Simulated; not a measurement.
**CsCl (wurtzite) under strain**

CsCl (wurtzite) (it has left that coordination), relaxed with r2SCAN. It is hexagonal, P6_3/mmc (No. 194); conventional cell a = 5.939 Å, c = 6.954 Å, 53.10 Å³ an atom. Around Cs lie 5 Cl at 3.43–3.48 Å; around Cl lie 5 Cs at 3.43–3.48 Å. The cell started from the wurtzite prototype, but the relaxation took it to the higher symmetry P6_3/mmc (No. 194), so the name no longer describes it.

The axes x, y and z are those of this cell:
```
Cs Cl
1.0
     5.93878    0.00000    0.00000
    -2.96939    5.14314    0.00000
     0.00000    0.00000    6.95441
Cs Cl
2 2
Direct
  0.33333 0.66667 0.93749
  0.66667 0.33333 0.43749
  0.33333 0.66667 0.43751
  0.66667 0.33333 0.93751
```

Unstrained: The PBE gap is direct at Γ: 4.492 eV. r2SCAN gives a direct gap of 5.088 eV at Γ. Meshes: PBE 6×6×4, r2SCAN 6×6×4. Strains are changes of length per length. After each strain the atoms were relaxed again with r2SCAN within the symmetry that the strain leaves, so tilts or polar shifts that break it weren't tested; points keep the names that they have in the unstrained zone. No spin polarisation and no zero-point or thermal motion; the cell was built from a prototype and may be hypothetical.

Changes of the least gap in eV (an overlap counts as a negative gap):
```json
{"strain": "uniaxial +2.5 % along x", "volume change (%)": "+2.5", "space group": "Cmcm", "PBE": "-0.047", "r2SCAN": "-0.037", "energy rise, r2SCAN (meV/atom)": "1.3"}
{"strain": "isotropic -3.0 % on every length", "volume change (%)": "-8.7", "space group": "P6_3/mmc", "PBE": "+0.071", "r2SCAN": "+0.031", "energy rise, r2SCAN (meV/atom)": "16.7"}
```

Uniaxial +2.5 % along x, other directions held. r2SCAN: the gap goes from 5.088 to 5.051 eV (-0.037 eV). Stress change with r2SCAN, compression positive: xx -0.32, yy -0.28, zz -0.10 GPa.

Isotropic -3.0 % on every length. r2SCAN: the gap goes from 5.088 to 5.119 eV (+0.031 eV). Stress change with r2SCAN, compression positive: xx +1.15, yy +1.15, zz +1.43 GPa. For r2SCAN, dE_g/d ln V = -0.3 eV over this step.

Spin-orbit coupling is left out.

Wall time of the runs with 4 atoms in the input: PBE single point (3 runs), 5.6 to 10 s each; r2SCAN single point (3 runs), 14 to 24 s each. They ran on 2 threads of Intel Xeon Platinum 8259CL (Skylake/Cascade Lake). Launch command: `dft run input.yaml --threads 2 --pin off --max-ram 2211MiB --backend cpu --events-out ev --progress --plain --runs-dir out`. This isn't a like-for-like benchmark. The hosts were shared, so the times are rough. The program was a development build.
